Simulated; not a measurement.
Theory: DFT PBE, scalar-relativistic, plane waves, PAW. All cells share a 420 eV cutoff and Γ-centred k meshes spaced at most about 0.3 Å⁻¹ (about 0.25 or finer for metals, 2π included). No spin polarisation in the final relaxations.

These are static total energies at zero pressure. All come from trial cells, and lower structures may exist.

Question: Order these relaxed structures of BaTlH3 by energy, lowest first, with the energy over the lowest of them.
1.

```
Ba Tl H
1.0
     5.03983    0.00000    0.00000
     0.00000    5.03983    0.00000
     0.00000    0.00000    5.03983
Ba Tl H
1 1 3
Direct
  0.50000 0.50000 0.50000
  0.00000 0.00000 0.00000
  0.00000 0.50000 0.50000
  0.50000 0.00000 0.50000
  0.50000 0.50000 0.00000
```

2.

```
Ba Tl H
1.0
     4.50025    0.00000    0.00000
     0.00000    4.50025    0.00000
     0.00000    0.00000    4.50025
Ba Tl H
1 1 3
Direct
  0.00000 0.00000 0.00000
  0.50000 0.50000 0.50000
  0.50000 0.50000 0.00000
  0.00000 0.50000 0.50000
  0.50000 0.00000 0.50000
```

Answer: 2 (0 meV/atom), 1 (33 meV/atom). Forms: 2 cubic perovskite type, Pm-3m; 1 cubic perovskite type, Pm-3m. Counting H atoms around Ba and Tl (those within 1.25 times the shortest such distance or 1.15 times the sum of covalent radii; the shortest distance is added where it is long for a bond): cell 2 has Ba 12, Tl 6; cell 1 has Ba 6, Tl 12 from 3.6 Å. Even the lowest lies +0.06 eV/atom against the elements.

Spin–orbit coupling, which can matter for Tl, is left out. With hydrogen, zero-point motion can shift such differences by 10 meV/atom or more. Cells relaxed within their symmetry can be saddle points. Some candidate types were left out of the draw beforehand, so a known form may be missing.

Cost: of two of the runs behind this (PBE cell relaxation; inputs of 5 atoms), the shorter needed 16 s of wall time and the longer 22 s, on one thread of Arm Neoverse V2. Launch command: `dft run input.yaml --threads 1 --pin off --max-ram 2048MiB --backend cpu --events-out ev --progress --plain --runs-dir out`. The hosts were shared, so the times are rough. The program was a development build.
